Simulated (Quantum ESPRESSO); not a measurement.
TePt, 2 atoms in the cell. The structure is cubic, space group Pm-3m (No. 221). Conventional cell: a = 3.559 Å, b = 3.559 Å, c = 3.559 Å, α = 90.00°, β = 90.00°, γ = 90.00°. Pt (site symmetry m-3m) is surrounded by 8 Te at 3.08 Å. Te (site symmetry m-3m) is surrounded by 8 Pt at 3.08 Å. Measurements of this composition are mostly on another form, of space group No. 166.

| Item | Value |
| --- | --- |
| Program | Quantum ESPRESSO 7.5 |
| Task | single point |
| Functional | PBE |
| Potentials or basis | JTH 2.0 PBE |
| Cutoff | 490 eV |
| Density cutoff | 2939 eV |
| k mesh | 5 × 5 × 5 |
| Occupations | gaussian, width 0.05 eV |
| Spin | collinear spin, ferromagnetic start |
| Starting moments | [2.0, 0.0] μB |
| Hubbard terms | Pt d U = 6 eV |
| Hubbard projectors | ortho-atomic |
| Double | 3 |
| Start of the occupations | atomic |
| Moments locked | none |
| Magnetic state asked for | fm |
| Formal shell electrons | 1 d8 |
| SCF threshold | 8e-08 Ry |
| Most SCF iterations | 100 |
| Mixing ndim | 20 |
| Mixing beta | 0.7 |

Potentials or basis: JTH 2.0 PBE.

The run is started by

```console
$ OMP_NUM_THREADS=1 mpirun -n 2 pw.x -nk 2 -in pw.in > pw.out
```

Hardware: 2 MPI ranks on Arm Neoverse V1, on a shared host.

Estimate the wall time of this run.

Run time: 9.3 s on 2 MPI ranks on Arm Neoverse V1, with other jobs on the host, peak memory 0.22 GiB a rank. Counts: scf iterations 8, k pools 2, bands 17, k points 10, g dense 16279.
